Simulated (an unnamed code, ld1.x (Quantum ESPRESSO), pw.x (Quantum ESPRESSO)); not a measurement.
# From atom to crystal: ultrasoft potential for ruthenium (Ru)

```
Element                 : Ru (Z = 44)
Generator               : ld1.x (Quantum ESPRESSO) 7.5
Type                    : ultrasoft
Functional              : LDA (PW92)
Relativity              : scalar-relativistic
Frozen core             : [Ar] 3d10
Valence charge          : 16
Reference configuration : 4s2 4p6 4d7 5s0.5 5p0 (charge +0.5)
Partial waves           : 4s (bound): rcut 1.30, rcutus 1.65 bohr; 5s (bound): rcut 1.30, rcutus 1.65 bohr; 4p (bound): rcut 1.50, rcutus 1.75 bohr; 5p (bound, empty): rcut 1.50, rcutus 1.75 bohr; 4d (bound): rcut 1.54, rcutus 1.64 bohr; 4d channel at 2.45 Ry: rcut 1.54, rcutus 1.64 bohr
Local potential         : all-electron potential smoothed inside 1.75 bohr (lloc = -2)
Core correction         : Bessel-smoothed model core, default radius (core density twice the valence density)
Augmentation charge     : PSQ, inside the norm-conserving radii
```

Atomic tests: cutoffs needed: 40 Ry and 70 Ry (the cutoffs (Ry, on a coarse ladder) from which the occupation-weighted sum of valence levels, in a spherical-Bessel basis at the reference potential, stays within 10 and 1 mRy of its value at 400 Ry); ghost test: no extra level below or beside the all-electron valence levels (s, p, d, f tested) (spherical-Bessel basis up to 400 Ry, 20 bohr box); largest excitation error: -77 meV (all-electron minus pseudo) for 4s2 4p5 4d7 5s1 5p0, out of 7 test configurations.

Crystal test: bcc Ru in pw.x 7.5, no spin, 15³ k-points, Fermi–Dirac smearing 0.01 Ry, cutoffs 85/680 Ry. The reference is all-electron LAPW (unnamed code) with the same functional, mesh and smearing; V0 and B0 come from Birch–Murnaghan fits to the pressures at five volumes. Errors are pseudo minus all-electron; Δ is the rms difference of the E(V) curves that follow from these fits, minima aligned, over ±6 % about the mean V0. Mesh and smearing are coarse, so the numbers serve the comparison and aren't converged zero-temperature values; the lattice is a test structure that the element need not adopt.

| V (Å³/atom) | P all-electron (GPa) | P pseudo (GPa) |
| --- | --- | --- |
| 12.846 | 19.28 | 23.11 |
| 13.184 | 9.10 | 12.55 |
| 13.522 | 0.29 | 3.40 |
| 13.860 | -7.33 | -4.52 |
| 14.198 | -13.92 | -11.38 |

All-electron: a0 = 3.003 Å (V0 = 13.53 Å³/atom), B0 = 326.0 GPa.

Pseudopotential: mean pressure error (GPa): +3.15; a0 (Å): 3.012; a0 error (%): +0.31; B0 error (%): -0.7; Δ (meV/atom): 9.1.

At the middle volume, how do free energy and pressure move when the wave cutoff is lowered (ecutrho held at 680 Ry)?

```csv
cutoff (Ry),shift of F (meV/atom),shift of P (GPa)
38,+154.5,-9.75
51,+47.2,-0.69
68,+4.8,-0.47
```

The run at the middle volume (120 k-points, 9 iterations) took about 28 s on one core of a shared host (Neoverse-V2, 96 threads, 742 GiB, load 24).
